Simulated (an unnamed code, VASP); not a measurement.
**Two plane-wave programs on Cu**

Contents of INCAR:

```
  PREC = Accurate
  ENCUT = 600
  EDIFF = 1E-7
  ISMEAR = 0
  SIGMA = 0.1
  LREAL = F
  LASPH = T
  NELM = 80
  ALGO = Normal
  ISIF = 3
  LWAVE = F
  LCHARG = F
  GGA = PS
  IBRION = 2
  NSW = 100
  EDIFFG = -0.01
```

The input KPOINTS:

```
Automatic mesh
0
Gamma
  26 26 26
```

Contents of POSCAR:

```
Cu
1.0
    0.0000000000      1.7820361676      1.7820361676
    1.7820361676      0.0000000000      1.7820361676
    1.7820361676      1.7820361676      0.0000000000
Cu
1
Direct
    0.5000000000      0.5000000000      0.5000000000
```

Input for the unnamed code:

```yaml
crystal:
  lattice:
    - [0.0, 1.7820361676, 1.7820361676]
    - [1.7820361676, 0.0, 1.7820361676]
    - [1.7820361676, 1.7820361676, 0.0]
  atoms:
    - { symbol: Cu, position: [0.5, 0.5, 0.5] }
basis:
  ecutwfc: 420
kpoints:
  mp_grid: { grid: [26, 26, 26] }
hamiltonian:
  xc: pbesol
scf:
  occupations: { method: gaussian, width: 0.1 }
output:
  forces: true
  stress: true
  eigenvalues: true
relax:
  adjacent_minimum: "off"
  f_tol: 0.01
  max_steps: 80
  cell: { stress_tol: 0.05 }
```

Alike in both runs: task relaxation of cell and atoms; functional PBEsol; k mesh 26 × 26 × 26; occupations gaussian, width 0.1 eV; no spin polarisation.

|  | VASP | unnamed code |
| --- | --- | --- |
| version | VASP 6.6.1 | unnamed code |
| potentials or method | VASP PAW PBE potentials, release 64 (Cu) | scalar-relativistic, plane waves, PAW |
| plane-wave cutoff (eV) | 600 | 420 |
| valence electrons in the cell | 11 | 19 |

```tsv
	VASP	unnamed code	unnamed code less VASP
gap on the k mesh at the Fermi level, each at its own relaxed structure (eV)	none	none	-
relaxed volume (Å³/atom)	11.37	11.32	-0.049
relaxed cell length with the largest relative difference (Å)	2.524	2.520	-0.0036
```

A gap of «none» marks a metal or a gap that the smearing closes. The two sets of potentials don't hold the same shells in valence.

Caveats: the PAW data sets were made with another functional, which shifts forces and pressure a little (VASP).
